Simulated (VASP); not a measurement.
# AlRu4 (P-43m) in VASP: reference runs

Reference runs on AlRu4: the cell as given.

All numbers are computed with VASP 6.6.1; they aren't measurements. Logs are shortened: lines on timing, memory, paths and dates and some standing lists are left out, and cuts for length are marked.

### Step 1. Starting point

The structure is cubic, space group P-43m (No. 215). Conventional cell: a = 4.393 Å, b = 4.393 Å, c = 4.393 Å, α = 90.00°, β = 90.00°, γ = 90.00°. Around Al (site symmetry -43m) lie 4 Ru at 1.86 Å. Ru (site symmetry 3m) is surrounded by 1 Al at 1.86 Å.

The cell was built by a generator and needn't be a form met in nature.

### Step 2. Single point, PBE

Input file INCAR:

```
SYSTEM = AlRu4
ALGO = Normal
EDIFF = 1E-7
ENCUT = 520
GGA = PE
ISIF = 2
ISMEAR = -1
LASPH = .TRUE.
LCHARG = .FALSE.
LREAL = .FALSE.
LWAVE = .FALSE.
NBANDS = 38
NELM = 100
PREC = Accurate
SIGMA = 0.05
```

Input file KPOINTS:

```
k-points
0
G
  6 6 6
  0 0 0
```

Input file POSCAR:

```
AlRu4
1.0
    4.3933923300      0.0000000000      0.0000000000
    0.0000000000      4.3933923300      0.0000000000
    0.0000000000      0.0000000000      4.3933923300
Al Ru
1 4
Direct
    0.0000000000      0.0000000000      0.0000000000
    0.2437810800      0.7562189200      0.7562189200
    0.7562189200      0.2437810800      0.7562189200
    0.7562189200      0.7562189200      0.2437810800
    0.2437810800      0.2437810800      0.2437810800
```

Potentials or basis: VASP PAW PBE potentials, release 64 (Al, Ru_pv).

Launch:

```sh
cat potpaw_PBE.64/Al/POTCAR potpaw_PBE.64/Ru_pv/POTCAR > POTCAR
mpirun -np 1 vasp_std > vasp.out
```

OUTCAR:

```text
SYSTEM = AlRu4
   EDIFF = 1E-7
   ENCUT = 520
   GGA = PE
   ISIF = 2
   ISMEAR = -1
   LASPH = .TRUE.
   LREAL = .FALSE.
   NELM = 100
   PREC = Accurate

 ion  position               nearest neighbor table
   1  0.000  0.000  0.000-   2 1.86   3 1.86   4 1.86   5 1.86
   2  0.244  0.756  0.756-   1 1.86   3 3.03   4 3.03   5 3.03   3 3.11   4 3.11   4 3.11   5 3.11
                             3 3.11   5 3.11   4 3.18   3 3.18   5 3.18
   3  0.756  0.244  0.756-   1 1.86   2 3.03   4 3.03   5 3.03   2 3.11   4 3.11   4 3.11   5 3.11
                             2 3.11   5 3.11   4 3.18   2 3.18   5 3.18
   4  0.756  0.756  0.244-   1 1.86   2 3.03   3 3.03   5 3.03   2 3.11   3 3.11   3 3.11   5 3.11
                             2 3.11   5 3.11   3 3.18   2 3.18   5 3.18
   5  0.244  0.244  0.244-   1 1.86   2 3.03   3 3.03   4 3.03   2 3.11   3 3.11   3 3.11   4 3.11
                             2 3.11   4 3.11   2 3.18   4 3.18   3 3.18

  LATTYP: Found a simple cubic cell.
 ALAT       =     4.3933923300

  Lattice vectors:

 A1 = (   4.3933923300,   0.0000000000,   0.0000000000)
 A2 = (   0.0000000000,   4.3933923300,   0.0000000000)
 A3 = (   0.0000000000,   0.0000000000,   4.3933923300)

Analysis of symmetry for initial positions (statically):
=====================================================================
 Subroutine PRICEL returns:
 Original cell was already a primitive cell.

 Routine SETGRP: Setting up the symmetry group for a
 simple cubic supercell.

 Subroutine GETGRP returns: Found 24 space group operations
 (whereof 24 operations were pure point group operations)
 out of a pool of 48 trial point group operations.

The static configuration has the point symmetry T_d .

Analysis of symmetry for dynamics (positions and initial velocities):
=====================================================================
 Subroutine PRICEL returns:
 Original cell was already a primitive cell.

 Routine SETGRP: Setting up the symmetry group for a
 simple cubic supercell.

 Subroutine GETGRP returns: Found 24 space group operations
 (whereof 24 operations were pure point group operations)
 out of a pool of 48 trial point group operations.

The dynamic configuration has the point symmetry T_d .

 Subroutine INISYM returns: Found 24 space group operations
 (whereof 24 operations are pure point group operations),
 and found     1 'primitive' translations

----------------------------------------------------------------------------------------

                                     Primitive cell

  volume of cell :      84.8008

  direct lattice vectors                    reciprocal lattice vectors
     4.393392330  0.000000000  0.000000000     0.227614546  0.000000000  0.000000000
     0.000000000  4.393392330  0.000000000     0.000000000  0.227614546  0.000000000
     0.000000000  0.000000000  4.393392330     0.000000000  0.000000000  0.227614546

  length of vectors
     4.393392330  4.393392330  4.393392330     0.227614546  0.227614546  0.227614546

  position of ions in fractional coordinates (direct lattice)
     0.000000000  0.000000000  0.000000000
     0.243781080  0.756218920  0.756218920
     0.756218920  0.243781080  0.756218920
     0.756218920  0.756218920  0.243781080
     0.243781080  0.243781080  0.243781080

  ion indices of the primitive-cell ions
   primitive index   ion index
                 1           1
                 2           2
                 3           3
                 4           4
                 5           5

----------------------------------------------------------------------------------------

 KPOINTS: k-points

Automatic generation of k-mesh.
 Grid dimensions read from file:
 generate k-points for:    6    6    6

 Generating k-lattice:

  Cartesian coordinates                     Fractional coordinates (reciprocal lattice)
     0.037935758  0.000000000  0.000000000     0.166666667  0.000000000  0.000000000
     0.000000000  0.037935758  0.000000000     0.000000000  0.166666667  0.000000000
     0.000000000  0.000000000  0.037935758     0.000000000  0.000000000  0.166666667

  Length of vectors
     0.037935758  0.037935758  0.037935758

  Shift w.r.t. Gamma in fractional coordinates (k-lattice)
     0.000000000  0.000000000  0.000000000

 Subroutine IBZKPT returns following result:
 ===========================================

 Found     20 irreducible k-points:

 Following reciprocal coordinates:
            Coordinates               Weight
  0.000000  0.000000  0.000000      1.000000
  0.166667  0.000000  0.000000      6.000000
  0.333333  0.000000  0.000000      6.000000
  0.500000  0.000000  0.000000      3.000000
  0.166667  0.166667  0.000000     12.000000
  0.333333  0.166667  0.000000     24.000000
[... 12 lines left out ...]
  0.500000  0.500000  0.333333      6.000000
  0.500000  0.500000  0.500000      1.000000
   k-points           NKPTS =     20   k-points in BZ     NKDIM =     20   number of bands    NBANDS=     38
   number of dos      NEDOS =    301   number of ions     NIONS =      5
   total plane-waves  NPLWV =  46656
   dimension x,y,z NGX =    36 NGY =   36 NGZ =   36
   dimension x,y,z NGXF=    72 NGYF=   72 NGZF=   72
   ions per type =               1   4
   NGX,Y,Z   is equivalent  to a cutoff of  13.62, 13.62, 13.62 a.u.
   NGXF,Y,Z  is equivalent  to a cutoff of  27.24, 27.24, 27.24 a.u.
 SYSTEM =  AlRu4
   PREC   = accura    normal or accurate (medium, high low for compatibility)
   ISTART =      0    job   : 0-new  1-cont  2-samecut
   ICHARG =      2    charge: 1-file 2-atom 10-const
   ISPIN  =      1    spin polarized calculation?
   LNONCOLLINEAR =      F non collinear calculations
   LSORBIT =      F    spin-orbit coupling
   LASPH  =      T    aspherical Exc in radial PAW
   ENCUT  =  520.0 eV  38.22 Ry    6.18 a.u.   8.17  8.17  8.17*2*pi/ulx,y,z
   NELM   =    100;   NELMIN=  2; NELMDL= -5     # of ELM steps
   EDIFF  = 0.1E-06   stopping-criterion for ELM
   LREAL  =      F    real-space projection
   EDIFFG = 0.1E-05   stopping-criterion for IOM
   NSW    =      0    number of steps for IOM
   IBRION =     -1    ionic relax: 0-MD 1-quasi-New 2-CG
   NFREE  =      0    steps in history (QN), initial steepest desc. (CG)
   ISIF   =      2    stress and relaxation
   ISYM   =      2    0-nonsym 1-usesym 2-fastsym
   POTIM  = 0.5000    time-step for ionic-motion
   TEBEG  =    0.0;   TEEND  =   0.0 temperature during run
   PSTRESS=    0.0 pullay stress
   NELECT =      59.0000    total number of electrons
   NUPDOWN=      -1.0000    fix difference up-down
   EMIN   =  10.00;   EMAX   =-10.00  energy-range for DOS
   EFERMI =   0.00;   METHOD = LEGACY
   ISMEAR =    -1;   SIGMA  =   0.05  broadening in eV -4-tet -1-fermi 0-gaus
   EFERMI_NEDOS =   21; number of points for ismear=-14 and -15
   IALGO  =     38    algorithm
   IMIX   =      4    mixing-type and parameters
     AMIX     =   0.40;   BMIX     =  1.00
     AMIX_MAG =   1.60;   BMIX_MAG =  1.00
  volume/ion in A,a.u.               =      16.96       114.45
  Fermi-wavevector in a.u.,A,eV,Ry     =   1.450637  2.741307 28.631402  2.104349
  Thomas-Fermi vector in A             =   2.568226
   LORBIT       =      0    0 simple, 1 ext, 2 COOP (PROOUT), +10 PAW based schemes
   GGA     = PE    functional components
   LHFCALC =     F    Hartree Fock is set to
   AEXX    =    0.0000 exact exchange contribution
   IVDW    =     0    specifies the selected vdW correction
   LEPSILON=     F    determine dielectric tensor
   LRPA    =     F    only Hartree local field effects (RPA)
 non-spin polarized calculation
  energy-cutoff  :      520.00
  volume of cell :       84.80
 maximum number of plane-waves:      2301
 NGX is ok and might be reduce to    36
   NGX = 17   NGY = 17   NGZ = 17

 number of electron      58.9999992 magnetization

 Free energy of the ion-electron system (eV)
  ---------------------------------------------------
  ext. energy  EPLUGINS =         0.00000000
  ---------------------------------------------------
  free energy    TOTEN  =       -24.05204008 eV

  energy without entropy =      -23.98996877  energy(sigma->0) =      -24.02100443

 E-fermi :   7.9619     XC(G=0): -11.9707

 val. band max:        7.9605962036   @ k =   0.3333   0.1667   0.0000
 cond. band min:       7.9664358478   @ k =   0.5000   0.3333   0.0000
 fundamental gap:      0.0058396442
 Fermi energy:         7.9618585656

 k-point     1 :       0.0000    0.0000    0.0000
  band No.  band energies     occupation
      1     -34.5048      2.00000
      2     -34.3208      2.00000
      3     -34.3208      2.00000
      4     -34.3208      2.00000
      5     -34.2136      2.00000
      6     -34.2136      2.00000
[... 30 lines left out ...]
     37      15.0733      0.00000
     38      15.0733      0.00000

 k-point     2 :       0.1667    0.0000    0.0000
  band No.  band energies     occupation
      1     -34.4947      2.00000
      2     -34.3306      2.00000
      3     -34.3201      2.00000
      4     -34.3201      2.00000
      5     -34.2048      2.00000
      6     -34.2012      2.00000
[... 30 lines left out ...]
     37      15.0050      0.00000
     38      15.0050      0.00000

 k-point     3 :       0.3333    0.0000    0.0000
  band No.  band energies     occupation
      1     -34.4698      2.00000
      2     -34.3552      2.00000
      3     -34.3188      2.00000
      4     -34.3188      2.00000
      5     -34.1815      2.00000
      6     -34.1671      2.00000
[... 30 lines left out ...]
     37      14.8060      0.00000
     38      14.8060      0.00000

 k-point     4 :       0.5000    0.0000    0.0000
  band No.  band energies     occupation
      1     -34.4518      2.00000
      2     -34.3730      2.00000
      3     -34.3181      2.00000
      4     -34.3181      2.00000
      5     -34.1604      2.00000
      6     -34.1260      2.00000
[... 30 lines left out ...]
     37      14.6998      0.00000
     38      14.6998      0.00000
[... 539 lines left out ...]
      4     -34.3297      2.00000
      5     -34.1696      2.00000
      6     -34.1668      2.00000
[... 30 lines left out ...]
     37      13.0368      0.00000
     38      13.1159      0.00000

 k-point    19 :       0.5000    0.5000    0.3333
  band No.  band energies     occupation
      1     -34.5053      2.00000
      2     -34.3455      2.00000
      3     -34.3343      2.00000
      4     -34.3343      2.00000
      5     -34.1706      2.00000
      6     -34.1706      2.00000
[... 30 lines left out ...]
     37      13.3061      0.00000
     38      13.5932      0.00000

 k-point    20 :       0.5000    0.5000    0.5000
  band No.  band energies     occupation
      1     -34.5166      2.00000
      2     -34.3398      2.00000
      3     -34.3398      2.00000
      4     -34.3398      2.00000
      5     -34.1736      2.00000
      6     -34.1736      2.00000
[... 30 lines left out ...]
     37      13.0496      0.00000
     38      13.0496      0.00000

------------------------ aborting loop because EDIFF is reached ----------------------------------------

  FORCE on cell =-STRESS in cart. coord.  units (eV):
  Direction    XX          YY          ZZ          XY          YZ          ZX
  --------------------------------------------------------------------------------------
  -------------------------------------------------------------------------------------
  Total       16.4776581     16.4776581     16.4776581      0.0000000     -0.0000000     -0.0000000
  in kB      311.3193446    311.3193446    311.3193446      0.0000000     -0.0000000     -0.0000000
  external PRESSURE =     311.3193446 kB  Pullay stress =       0.0000000 kB

 VOLUME and BASIS-vectors are now :
 -----------------------------------------------------------------------------
  energy-cutoff  :      520.00
  volume of cell :       84.80
      direct lattice vectors                 reciprocal lattice vectors
     4.393392330  0.000000000  0.000000000     0.227614546  0.000000000  0.000000000
     0.000000000  4.393392330  0.000000000     0.000000000  0.227614546  0.000000000
     0.000000000  0.000000000  4.393392330     0.000000000  0.000000000  0.227614546

 POSITION                                       TOTAL-FORCE (eV/Angst)
 -----------------------------------------------------------------------------------
      0.00000      0.00000      0.00000         0.000000      0.000000      0.000000
      1.07103      3.32237      3.32237         7.762287     -7.762287     -7.762287
      3.32237      1.07103      3.32237        -7.762287      7.762287     -7.762287
      3.32237      3.32237      1.07103        -7.762287     -7.762287      7.762287
      1.07103      1.07103      1.07103         7.762287      7.762287      7.762287
 -----------------------------------------------------------------------------------
    total drift:                               -0.000000     -0.000000     -0.000000

  FREE ENERGIE OF THE ION-ELECTRON SYSTEM (eV)
  ---------------------------------------------------
  free  energy   TOTEN  =       -24.0520400848 eV

  energy  without entropy=      -23.9899687721  energy(sigma->0) =      -24.02100443
```

Run time: 56 s. Hardware: 1 thread of Intel Xeon Platinum 8259CL at 2.50GHz (Skylake/Cascade Lake), shared host; peak memory 0.22 GiB.

Results:

| Property | Result |
| --- | --- |
| Free energy | -24.0520 eV |
| Pressure | 31.1 GPa |
| Largest force | 13.445 eV/Å |
| Band gap on the k mesh | none (metal or under the smearing width) |

Forces on the atoms (eV/Å):
```
Al   0.000  0.000  0.000
Ru   7.762 -7.762 -7.762
Ru  -7.762  7.762 -7.762
Ru  -7.762 -7.762  7.762
Ru   7.762  7.762  7.762
```

Caveat: the pressure on the cell as given is tens of GPa; forces of over 1 eV/Å show positions far from the minimum, so gaps and moduli don't describe the material at rest.
